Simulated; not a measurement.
input.yaml

```yaml
crystal:
  lattice:
    - [2.3961633082, -4.0106674026, 0.0]
    - [2.3961633082, 4.0106674026, 0.0]
    - [0.0, 0.0, 4.7047563702]
  atoms:
    - { symbol: Ga, position: [0.8439416661, 0.1560583339, 0.0826813058] }
    - { symbol: Ga, position: [0.6560583339, 0.3439416661, 0.5826813058] }
    - { symbol: Ga, position: [0.1560583339, 0.8439416661, 0.9173186942] }
    - { symbol: Ga, position: [0.3439416661, 0.6560583339, 0.4173186942] }
hamiltonian:
  xc: revpbe
  pseudopotentials:
    kind: paw
    paw:
      Ga: "pseudopotentials/Ga.paw"
basis:
  ecutwfc: 420
  fft_grid_basis: typed
kpoints:
  mp_grid: { grid: [10, 10, 9], shift: [0, 0, 0] }
magnetization:
  spin_polarized: false
scf:
  occupations: { method: fermi_dirac, width: 0.1 }
output:
  stress: true
```

Terminal output

```
Engine: dft, x86_64-unknown-linux-gnu
Pseudopotentials: kind: paw
Pseudopotential: Ga, paw, valence charge 13, recommended cutoff 420 eV (normal) 
Functional definition: revPBE
  parameter kappa = 1.245
  parameter beta = 0.06672455060314922
  exchange = pbe_x(kappa = kappa, mu = beta*pi^2/3)
  correlation = pbe_c(beta = beta)
Crystal: 4 atoms, lattice volume = 90.427 Å³
Basis set: ecut = 420 eV, 1759 PW (Γ)
Bands: 30, of which v1, the nominal top of the filled ones, is band 26 counted from 1 (25 counted from 0)
Symmetry: 8 space group operations
Space group: Cmce (ITA 64), of the structure as read, at distance tolerance 4.5e-5 Å
k-points: 155 of 900
Non-local potential: Ga, projectors of the file, l = 0: 2, l = 1: 2, l = 2: 3, l = 3: 1
PAW form: soft (Blöchl's): semilocal exchange-correlation on the pseudo side does not see the compensation charge
PAW frozen core: Ga, regenerated for the run's functional, and the local potential with it (the file was generated under x = pbe(κ = 0.804, μ = 0.2195149727645171), c = pbe(β = 0.06672455060314922))
PAW one-centre angular grid: Ga, 590 points (default); XC on 64 Gauss nodes
Initial density: superposition of atomic densities (neutral atoms: chi_scale 0, normalization atom), corrected by the library's trained network
Initial wavefunctions: pseudopotential atomic-orbital guess
Functional: x = revpbe(κ = 1.245, μ = 0.2195149727645171), c = pbe(β = 0.06672455060314922)
SCF iter   1: F=—  HF=-15147.942836 eV  |F-HF|=—  |Δ(HF+E_count)|=         —  Δρ=2.71e-3  dr2=2.42e-3  ethr=1.77e-3  ⟨swp⟩=5.8  Hψ=17231  notcnv=0
SCF iter   2: F=—  HF=-15147.943295 eV  |F-HF|=—  |Δ(HF+E_count)|=   4.59e-4  Δρ=2.35e-3  dr2=2.81e-3  ethr=4.66e-6  ⟨swp⟩=2.0  Hψ=9942  notcnv=0
SCF iter   3: F=—  HF=-15147.940323 eV  |F-HF|=—  |Δ(HF+E_count)|=   2.97e-3  Δρ=2.91e-4  dr2=5.12e-5  ethr=4.66e-6  ⟨swp⟩=2.0  Hψ=8696  notcnv=0
SCF iter   4: F=—  HF=-15147.940282 eV  |F-HF|=—  |Δ(HF+E_count)|=   4.04e-5  Δρ=6.59e-5  dr2=6.74e-6  ethr=9.84e-8  ⟨swp⟩=2.0  Hψ=8718  notcnv=0
iter 5 did not close the SCF: its close was put off for the readings that it lacked (scf_convergence_deferred on its scf_iter line)
SCF iter   5: F=-15147.940281 eV  HF=-15147.940281 eV  |F-HF|=1.51e-7  |Δ(HF+E_count)|=   1.68e-6  Δρ=1.15e-5  dr2=8.15e-8  ethr=1.30e-8  ⟨swp⟩=2.8  Hψ=9120  notcnv=0
SCF iter   6: F=-15147.940281 eV  HF=-15147.940281 eV  |F-HF|=2.34e-9  |Δ(HF+E_count)|=   1.71e-7  Δρ=2.50e-6  dr2=6.82e-9  ethr=1.57e-10  ⟨swp⟩=2.0  Hψ=17629  notcnv=0
SCF 1 converged in 6 iterations: F = -15147.940281 eV  dr2 = 6.82e-9
SCF converged after 6 iterations
Free energy (F): -15147.940281 eV
Harris-Foulkes:  -15147.940281 eV  (|F-HF|=2.34e-9)
Internal energy: -15147.901471 eV  (E = F + TS)
E sigma→0 (E₀):  -15147.920876 eV
Entropy (-TS):   -0.038810 eV (-9.703 meV/atom)
Fermi energy:    7.406619 eV
--- Per-component energies (eV) ---
  E_band       = -255.023039
  E_kinetic    = 455.126619
  E_local      = -7977.477759  (includes V_loc(G=0)·N_el)
  E_nonlocal   = 1690.023257
  E_hartree    = 3715.452282
  E_xc         = -274.530244
  E_vxc        = -228.015605  (∫ρ·V_xc dr)
  E_paw        = -7961.418280  (= ΣΔE_a)
  E_vpaw       = -1625.584894  (= ΣTr[D̂ρ^β])
  E_aug_tail   = -0.000478  (compensation charges beyond the density's cutoff)
  E_ewald      = -4794.719391
  E_core_change = -0.357476  (= ΣΔE_core)
  E_smearing   = -0.038810  (= −TS)
  E_closure    = 0.000000  (closes the sum)
  Σ components = -15147.940281   (vs F -15147.940281, Δ=0.00e0)
--- Stress (GPa, compression-positive) ---
       -2.872679       0.000000       0.000000
        0.000000      -2.927894       0.000000
        0.000000       0.000000      -2.606716
  P = ⅓ Tr σ = -2.8024 GPa (-28.024 kbar)
```

The revPBE equation of state behind this (4 atoms in its input) took 4.4 s of wall time on 4 threads (processor not recorded). The program was a development build.
